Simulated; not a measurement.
## Deforming AgBr

```
Ag Br
1.0
     0.00000    2.92045    2.92045
     2.92045    0.00000    2.92045
     2.92045    2.92045    0.00000
Ag Br
1 1
Direct
  0.00000 0.00000 0.00000
  0.50000 0.50000 0.50000
```

Atoms are numbered in the order listed.

The conventional cell has a = 5.841 Å, b = 5.841 Å, c = 5.841 Å, α = 90.00°, β = 90.00°, γ = 90.00°. Ag (atom 1) has 6 Br at 2.92 Å as nearest neighbours. Br (atom 2) is surrounded by 6 Ag at 2.92 Å.

The structure comes from a relaxation in the same program, started in the rocksalt type, and has space group Fm-3m. Whether it is a known phase or the ground state wasn't checked.

The calculation used DFT, PBE, all-electron PAW with datasets made for the crystal, scalar-relativistic.

Sampling and basis: a Γ-centred 13×13×13 k mesh, Fermi–Dirac smearing of 0.03 eV, cutoff 240 eV (chosen by the program for this cell), no spin polarisation.

The unchanged cell is at 0.00 GPa.

Semilocal functionals give too small gaps.

x, y and z are the Cartesian axes of the cell as listed; fractional coordinates follow a strain, and an engineering shear is twice the off-diagonal strain component.

Vzz stands for the principal value of largest size of the field-gradient tensor, whatever its axis.

Spin–orbit coupling is left out, which moves gradients at and beside heavy atoms by some per cent and at worst by a factor of two.

**Question.** One change gave: energy change +2 meV/atom; stress change (xx, yy, zz, yz, xz, xy) 0.00, 0.00, 0.00, 0.22, 0.22, 0.22 GPa, compression positive; Vzz in 10²¹ V/m²: Ag1 0 → 0.59 (η = 0.00), Br2 0 → -2.83 (η = 0.00); gap on the k mesh 0.71 → 0.68 eV. Which change was it?
A. equal xy, yz and zx engineering shear strains of -3 %
B. atom 1 (Ag) moved by (0.1155, 0.1155, 0.1155) Å
C. z strained by +3 % at fixed volume

**Answer.** A. For z strained by +3 % at fixed volume: energy change +2 meV/atom; stress change (xx, yy, zz, yz, xz, xy) 0.47, 0.47, -0.45, 0.00, 0.00, 0.00 GPa, compression positive; Vzz in 10²¹ V/m²: Ag1 0 → 1.90 (η = 0.00), Br2 0 → -4.49 (η = 0.00); gap on the k mesh 0.71 → 0.59 eV. For atom 1 (Ag) moved by (0.1155, 0.1155, 0.1155) Å: energy change +8 meV/atom; stress change (xx, yy, zz, yz, xz, xy) 0.50, 0.50, 0.50, -0.13, -0.13, -0.13 GPa, compression positive; change of the force on Ag1 (-0.090, -0.090, -0.090) eV/Å; Vzz in 10²¹ V/m²: Ag1 0 → 0.82 (η = 0.00), Br2 0 → -0.66 (η = 0.00); gap on the k mesh 0.71 → 0.70 eV.

**Question.** What force constant does this one finite step give for Ag1 along its displacement (all its periodic images move with it)?

**Answer.** k = −ΔF·u/|u|² = 0.78 eV/Å², so the force pulls the atom back.

Time and hardware: 4 timed runs behind this (inputs of 2 atoms) took 15 to 42 s of wall time each, on one thread of Arm Neoverse V1 (where recorded). Launch command of the longest: `dft run input.yaml --threads 1 --pin off --max-ram 2048MiB --backend cpu --events-out ev --progress --plain --runs-dir out`. Some hosts were shared, so the times are rough. The program was a development build.
